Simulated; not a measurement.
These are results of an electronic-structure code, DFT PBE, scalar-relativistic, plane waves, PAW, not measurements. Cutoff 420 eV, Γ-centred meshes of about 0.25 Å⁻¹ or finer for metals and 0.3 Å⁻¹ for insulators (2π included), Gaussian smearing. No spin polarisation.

Relaxed structures of Zn₂S, with energies over the first row. Coordination counts S atoms around Zn (those within 1.25 times the shortest such distance or 1.15 times the sum of covalent radii; a plus sign parts nearer from farther groups; the shortest distance is added where it exceeds 1.18 times the sum of covalent radii; a slash parts the counts of unlike sites).

| # | form | sites | V (Å³/atom) | coordination | ΔE (meV/atom) |
| --- | --- | --- | --- | --- | --- |
| 1 | P-4m2 | Zn 2g, 2g, 2g; S 1a, 2f | 19.1 | Zn 2/2 from 3.5 Å/4 | 0 |
| 2 | P4/nmm | Zn 2c, 2c; S 2c | 17.4 | Zn 1/4+1 | 126 |
| 3 | anti-cadmium iodide type, P-3m1 | Zn 2d; S 1a | 17.3 | Zn 3 | 151 |

A further structure, relaxed alike:

```yaml
crystal:
  lattice:
    - [9.09035, 0.00000, 0.00000]
    - [0.00000, 3.99357, 0.00000]
    - [0.00000, 0.00000, 6.32714]
  atoms:
    - { symbol: Zn, position: [0.89793, 0.25000, 0.02732] }
    - { symbol: Zn, position: [0.60207, 0.75000, 0.52732] }
    - { symbol: Zn, position: [0.39793, 0.25000, 0.47268] }
    - { symbol: Zn, position: [0.10207, 0.75000, 0.97268] }
    - { symbol: Zn, position: [0.99015, 0.75000, 0.32170] }
    - { symbol: Zn, position: [0.49015, 0.75000, 0.17830] }
    - { symbol: Zn, position: [0.50985, 0.25000, 0.82170] }
    - { symbol: Zn, position: [0.00985, 0.25000, 0.67830] }
    - { symbol: S, position: [0.83080, 0.25000, 0.39334] }
    - { symbol: S, position: [0.66920, 0.75000, 0.89334] }
    - { symbol: S, position: [0.33080, 0.25000, 0.10666] }
    - { symbol: S, position: [0.16920, 0.75000, 0.60666] }
```

Problem. Place it among the others.

Solution. It falls between rows 1 and 2, 105 meV/atom above row 1, with space group Pnma (No. 62) and 19.1 Å³/atom. Counting S atoms around Zn, this cell has Zn 1/3 and row 1 has Zn 2/2 from 3.5 Å/4. Zn on its first site has 1 S at 2.39 Å, 1 Zn at 2.43 Å, 4 Zn at 2.75–2.86 Å and 2 S at 3.00 Å; around Zn on its second site lie 3 S at 2.43–2.51 Å, 1 Zn at 2.43 Å, 2 Zn at 2.86 Å and 2 Zn at 3.02 Å; around S lie 4 Zn at 2.39–2.51 Å and 2 Zn at 3.00 Å.

For metals, differences of a few meV/atom aren't resolved. Weakly bound directions are ill-defined at this level, which has no dispersion term (Pnma), and this can change margins and order among such cells. Row 1 has imaginary phonons (to 50i cm⁻¹ on its k mesh, which matters in a metal), so it may be a saddle point. Other cells relaxed within their symmetry can be saddle points.

Wall times, where recorded: PBE cell relaxation (4 runs, 3 to 12 atoms), 93 s to 8.4 min each on one thread; PBE phonon run, 9.1 min on 3 threads. They ran on Arm Neoverse V2. Launch command of the longest: `dft run input.yaml --threads 3 --pin off --max-ram 7680MiB --backend cpu --events-out ev --progress --plain --runs-dir out`. Each time covers all that its run computed. The hosts were shared, and the program was a development build.
